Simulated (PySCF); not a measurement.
The system is C2FH3, in a box.

```
C F H
1.0
    12.00000    0.00000    0.00000
     0.00000   12.00000    0.00000
     0.00000    0.00000   11.00000
C F H
2 1 3
Direct
  0.45630 0.51675 0.45964
  0.54009 0.50629 0.54022
  0.57955 0.41037 0.57542
  0.41304 0.44168 0.42724
  0.42704 0.59522 0.44037
  0.59016 0.57875 0.57114
```

The cell isn't the ideal one: atoms moved at random, drawn with an rms of 0.05 Å.

Base run:

- Program: PySCF 2.14.0
- Functional: HSE03
- Dispersion: D3
- Potentials or basis: 6-31g* (all-electron)
- k mesh: 1 × 1 × 1
- Occupations: fixed
- Spin: no spin polarisation

Its results: gap between the frontier levels 7.17 eV.

Problem. After a change of settings the same cell gave: gap between the frontier levels 5.61 eV. Which change was it?
A. functional from HSE03 to RPBE
B. functional from HSE03 to rSCAN; dispersion from D3 to D3(BJ)
C. functional from HSE03 to BHandHLYP; dispersion from D3 to D3(BJ)

Solution. A.

HSE03 gives the wider gap, since exact exchange removes part of the self-interaction.

Caveats: this is a molecule in a periodic box at the Γ point, so its band gap is the HOMO-LUMO gap; the basis of atomic orbitals isn't converged, which shifts pressures, moduli and gaps; this program's HSE differs a little from the usual definition (some runs).

Runs at the PBE level aren't shown here.

Time and hardware: 4 timed runs behind this (inputs of 6 atoms) took 6.5 to 8 s of wall time each, on 2 threads of Intel Xeon at 2.7 GHz. The hosts were shared with other jobs.
